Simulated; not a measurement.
# Si started on a Ga site in zincblende GaN, 64 atoms, charge +1

Wanted: geometry, formation energy and gap levels of the defect, compared across PBEsol and HSE06.

Program: an electronic-structure code, PAW, plane waves. These are calculated values, not measurements.

## Step 1: The system as built

64 atoms (31 Ga, 1 Si, 32 N); a = 8.996 Å, b = 8.996 Å, c = 8.996 Å, α = 90.00°, β = 90.00°, γ = 90.00°. All atoms were shaken off their sites by about 0.02 Å along each axis. Defect site 1: (0.500, 0.500, 0.500).

The runs, in order: (2) PBEsol relaxation at the single k point (¼, ¼, ¼), on 8 threads of Intel Xeon Platinum 8259CL at 2.50GHz; (3) HSE06 single point at the single k point (¼, ¼, ¼), on 8 threads of Intel Xeon Platinum 8259CL at 2.50GHz.

## Step 2: Relaxing the atoms with PBEsol

Input file in.yaml:

```yaml
crystal:
  lattice:
    - [8.996242, 0.000000, 0.000000]
    - [0.000000, 8.996242, 0.000000]
    - [0.000000, 0.000000, 8.996242]
  atoms:
    - { symbol: Ga, position: [0.000923, 0.000241, 0.998836] }
    - { symbol: Ga, position: [0.999873, 0.000975, 0.501476] }
    - { symbol: Ga, position: [0.999231, 0.501995, 0.999024] }
    - { symbol: Ga, position: [0.003593, 0.502135, 0.502587] }
    - { symbol: Ga, position: [0.498595, 0.001594, 0.995767] }
    - { symbol: Ga, position: [0.498987, 0.000106, 0.500135] }
    - { symbol: Ga, position: [0.499754, 0.498783, 0.996675] }
    - { symbol: Ga, position: [0.247343, 0.247649, 0.004906] }
    - { symbol: Ga, position: [0.250228, 0.248969, 0.497400] }
    - { symbol: Ga, position: [0.246873, 0.749793, 0.999285] }
    - { symbol: Ga, position: [0.250154, 0.748555, 0.496424] }
    - { symbol: Ga, position: [0.748609, 0.251452, 0.005713] }
    - { symbol: Ga, position: [0.750031, 0.246521, 0.502696] }
    - { symbol: Ga, position: [0.747912, 0.747779, 0.999106] }
    - { symbol: Ga, position: [0.751876, 0.748338, 0.500306] }
    - { symbol: Ga, position: [0.252430, 0.000250, 0.253011] }
    - { symbol: Ga, position: [0.251888, 0.001247, 0.751042] }
    - { symbol: Ga, position: [0.251280, 0.503443, 0.248432] }
    - { symbol: Ga, position: [0.248171, 0.497537, 0.752141] }
    - { symbol: Ga, position: [0.752349, 0.003301, 0.248193] }
    - { symbol: Ga, position: [0.750883, 0.001909, 0.752843] }
    - { symbol: Ga, position: [0.751706, 0.503616, 0.248617] }
    - { symbol: Ga, position: [0.747667, 0.503085, 0.749694] }
    - { symbol: Ga, position: [0.999760, 0.251008, 0.249227] }
    - { symbol: Ga, position: [0.998367, 0.249487, 0.750547] }
    - { symbol: Ga, position: [0.000374, 0.750152, 0.248979] }
    - { symbol: Ga, position: [0.999987, 0.751281, 0.751444] }
    - { symbol: Ga, position: [0.499660, 0.251570, 0.253963] }
    - { symbol: Ga, position: [0.501919, 0.251258, 0.749836] }
    - { symbol: Ga, position: [0.497199, 0.754703, 0.248383] }
    - { symbol: Ga, position: [0.501210, 0.748711, 0.749790] }
    - { symbol: Si, position: [0.499385, 0.501624, 0.497067] }
    - { symbol: N, position: [0.121358, 0.123765, 0.123645] }
    - { symbol: N, position: [0.125470, 0.120803, 0.626629] }
    - { symbol: N, position: [0.121382, 0.623560, 0.129415] }
    - { symbol: N, position: [0.127782, 0.622916, 0.626672] }
    - { symbol: N, position: [0.627006, 0.128007, 0.121037] }
    - { symbol: N, position: [0.623728, 0.126358, 0.622272] }
    - { symbol: N, position: [0.624589, 0.624871, 0.127720] }
    - { symbol: N, position: [0.624944, 0.625590, 0.625192] }
    - { symbol: N, position: [0.374627, 0.374185, 0.124207] }
    - { symbol: N, position: [0.376367, 0.374283, 0.619898] }
    - { symbol: N, position: [0.374991, 0.874556, 0.124181] }
    - { symbol: N, position: [0.377713, 0.875225, 0.623900] }
    - { symbol: N, position: [0.872874, 0.376706, 0.125256] }
    - { symbol: N, position: [0.879410, 0.370036, 0.625630] }
    - { symbol: N, position: [0.876803, 0.879593, 0.121092] }
    - { symbol: N, position: [0.877342, 0.872532, 0.625606] }
    - { symbol: N, position: [0.378333, 0.122502, 0.371988] }
    - { symbol: N, position: [0.374902, 0.122579, 0.875840] }
    - { symbol: N, position: [0.374837, 0.622677, 0.373625] }
    - { symbol: N, position: [0.375640, 0.623976, 0.872545] }
    - { symbol: N, position: [0.874308, 0.121685, 0.375635] }
    - { symbol: N, position: [0.875716, 0.124022, 0.874535] }
    - { symbol: N, position: [0.876015, 0.624984, 0.375595] }
    - { symbol: N, position: [0.870768, 0.626776, 0.880176] }
    - { symbol: N, position: [0.125184, 0.376487, 0.376291] }
    - { symbol: N, position: [0.124714, 0.375184, 0.875799] }
    - { symbol: N, position: [0.126144, 0.877529, 0.374243] }
    - { symbol: N, position: [0.123808, 0.871688, 0.878170] }
    - { symbol: N, position: [0.625832, 0.380733, 0.373631] }
    - { symbol: N, position: [0.628552, 0.370943, 0.876316] }
    - { symbol: N, position: [0.625952, 0.877917, 0.374385] }
    - { symbol: N, position: [0.622323, 0.876201, 0.874579] }
  symmetry: { detect: false }
kpoints:
  mp_grid: { grid: [1, 1, 1], shift: [0.25, 0.25, 0.25] }
hamiltonian:
  xc: pbesol
total_charge: 1
scf:
  occupations: { method: fermi_dirac, width: 0.01 }
relax:
  f_tol: 0.03
  max_steps: 80
  escape_saddle: false
  adjacent_minimum: "off"
output:
  forces: true
  eigenvalues: true
  populations: true
  charged_corrections: { epsilon: 9.7 }
```

The run is started by

```console
$ dft run in.yaml --threads 8 --pin off --max-ram 17100MiB --runs-dir r --events-out ev --progress --plain
```

The runs that follow: HSE06 on the final geometry.

Before running it: what results should come out? Wanted: for each run, formation energy; host gap; top filled to lowest empty.

**Answer**, as computed:

| level | time | formation energy (eV) | host gap (eV) | top filled to lowest empty (eV) |
| --- | --- | --- | --- | --- |
| PBEsol, relaxation | 55 s (8 CPU threads) | -2.63 | 1.68 | 3.02 |
| HSE06 | 5.6 min (8 CPU threads) | -3.33 | 3.04 | 4.37 |

| quantity | value |
| --- | --- |
| relaxation | 5 recorded steps, 1.63 eV gained |
| largest shift | 0.16 Å (N40) |

**Reading.** The relaxation lowers the energy by 1.63 eV; the largest shift is 0.16 Å (N40). The formation energy at E_F = VBM goes from -2.63 eV (PBEsol) to -3.33 eV (HSE06), as the host gap goes from 1.68 to 3.04 eV. The reservoirs are the elements' reference phases; where the defect changes the composition, the value depends on that choice. HSE06 shows no level inside the gap that the count of atoms sharing it marks as tightly localised. The host's edges were read at Γ, so band-like levels at this k point need not coincide with them. One k point and a cell of this size can leave errors of several tenths of an eV. The dielectric constant of 9.7 in the correction is an assumed value.
